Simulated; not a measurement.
Level of theory: DFT PBE, scalar-relativistic, plane waves, PAW. All cells share a 420 eV cutoff and Γ-centred k meshes spaced about 0.3 Å⁻¹ or finer (0.25 for metals, 2π included). No spin polarisation.

These are static total energies at zero pressure.

Compare these two cells of Si₅Ge₂, each relaxed at this level.

A.

```
CELL_PARAMETERS angstrom
3.28914 1.89899 4.36010
-3.28914 1.89899 4.36010
0.00000 -3.79797 4.36010
ATOMIC_POSITIONS crystal
Si 0.11433 0.11433 0.11433
Si 0.88567 0.88567 0.88567
Si 0.71964 0.00000 0.28036
Si 0.28036 0.71964 0.00000
Si 0.00000 0.28036 0.71964
Ge 0.69972 0.69972 0.69972
Ge 0.30028 0.30028 0.30028
```

B.

```
CELL_PARAMETERS angstrom
4.47284 -3.02355 0.00000
4.47284 3.02355 0.00000
-2.13750 0.00000 4.44207
ATOMIC_POSITIONS crystal
Si 0.00000 0.00000 0.00000
Si 0.39803 0.80533 0.38600
Si 0.19467 0.60197 0.61399
Si 0.60197 0.19467 0.61399
Si 0.80533 0.39803 0.38600
Ge 0.29336 0.29336 0.02176
Ge 0.70664 0.70664 0.97824
```

Question: Which form is favoured at zero pressure, and by what margin per atom?

Answer: A is lower, by 199 meV/atom. A has space group R32 (No. 155), 23.3 Å³/atom and a gap of 0.72 eV on its mesh; B has space group C2/m (No. 12), 17.2 Å³/atom and no gap. Counting Si atoms around Ge (those within 1.25 times the shortest such distance or 1.15 times the sum of covalent radii; a plus sign parts nearer from farther groups), A has Ge 4 and B has Ge 1+6. The lower one is the more open, so pressure narrows the difference. Even the lower one lies +0.19 eV/atom against the reference forms of the elements (uncorrected), so neither is stable at this level. In A, Si on a site of symmetry 3 has 3 Si at 2.37 Å, 1 Ge at 2.43 Å and 1 Si at 2.99 Å; around Si on a site of symmetry 2 lie 2 Si at 2.37 Å and 2 Ge at 2.43 Å; Ge is surrounded by 4 Si at 2.43 Å. In B, around Si on a site of symmetry 2/m lie 4 Si at 2.48 Å and 2 Ge at 2.58 Å; around Si on a site of symmetry 1 lie 4 Si at 2.46–2.52 Å and 3 Ge at 2.84–2.92 Å; Ge has 1 Si at 2.58 Å and 6 Si at 2.84–2.92 Å. Both come from trial cells of a structure search.

Kohn–Sham gaps at this level usually fall short of measured ones. With atoms moved at random, A came back. B had no clear such test and can be a saddle point.

The preference for A reflects directional sp³ bonding. Its Si–Si and Si–Ge contacts of 2.37 and 2.43 Å are close to normal single bonds, and with four such bonds per atom the bonding states are filled and separated from the antibonding ones, in keeping with the gap. B gains density by trading these for longer, more numerous contacts. Those around Ge at 2.84–2.92 Å are weak individually, and the electrons are delocalised, as in the metallic high-pressure forms of Si and Ge.

A still pays for its framework, probably more in bond angles than in bond lengths: around the Si on the threefold axis, the three Si neighbours are folded away from Ge towards the distant Si at 2.99 Å. Si and Ge are similar in size and electronegativity and mix readily on the diamond lattice, so the positive energy against the elements suggests strain in this network rather than chemical incompatibility. A diamond-type arrangement of the same composition would probably lie lower, so the ordering of A and B doesn't identify the ground state.

Wall time of the runs, where recorded: PBE cell relaxation (2 runs, 7 atoms), 1.9 to 7.1 min each on one thread; PBE phonon run, 6.5 min on 3 threads. They ran on Intel Xeon at 2.5 GHz (Skylake/Cascade Lake). Launch command of the longest: `dft run input.yaml --threads 1 --pin off --max-ram 2560MiB --backend cpu --events-out ev --progress --plain --runs-dir out`. This isn't a like-for-like benchmark. The hosts were shared with other jobs. The program was a development build.
